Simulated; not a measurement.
## Ta5N6 at a changed volume: Coordination and Ta-181 quadrupole coupling

Cell: a COD entry, relaxed with PBE at fixed cell and then changed (volume scaled by 0.94, ions relaxed).

```cif
data_Ta5N6
_symmetry_space_group_name_H-M 'P6_3/mcm'
_symmetry_Int_Tables_number 193
_cell_length_a 5.0703
_cell_length_b 5.0703
_cell_length_c 10.1417
_cell_angle_alpha 90.000
_cell_angle_beta 90.000
_cell_angle_gamma 120.000
loop_
_atom_site_label
_atom_site_type_symbol
_atom_site_symmetry_multiplicity
_atom_site_Wyckoff_symbol
_atom_site_fract_x
_atom_site_fract_y
_atom_site_fract_z
Ta1 Ta 4 d 0.3333 0.6667 0.0000
Ta5 Ta 6 g 0.3268 0.0000 0.2500
N N 12 k 0.3318 0.0000 0.6204
```

One atom of each set is listed.

All values are calculated (DFT, PBE, plane waves and PAW, scalar-relativistic, 420 eV cutoff, Γ-centred 8×8×4 k-points, Fermi–Dirac smearing 0.05 eV), not measured.

Q(Ta-181) = 3170 mb.

(1) Order the Ta environments from the weakest to the strongest quadrupole coupling.
A. Ta1: 6 N at 2.09 Å
B. Ta5: 6 N at 2.12–2.17 Å

Results:

(1) A (66.0 MHz, η = 0.00), B (469 MHz, η = 0.20).

An axis of threefold or higher order runs through Ta1, so V_zz lies along it and η is zero.

With no gap above 0.1 eV, as in a metal, the gradients converge slowly in k; expect changes of a tenth or more on a denser mesh. Without spin–orbit coupling the gradients at and beside Ta can be off by some per cent, at some sites by more. With these PAW files V_zz is typically within 2 to 3 % of all-electron values, but misses above 10 % occur on Ta. At this changed cell the PBE pressure is 30 GPa.

Time and hardware: the run behind this (22 atoms in its input) needed 15 s of wall time on 4 threads of AMD EPYC 9R45 (Zen 5), with a peak memory of 1.3 GiB. Command: `dft run input.yaml --threads 4 --pin off --max-ram 8192MiB --backend cpu --events-out ev --progress --plain --runs-dir out`. The host was shared, so the time is rough. The program was a development build.
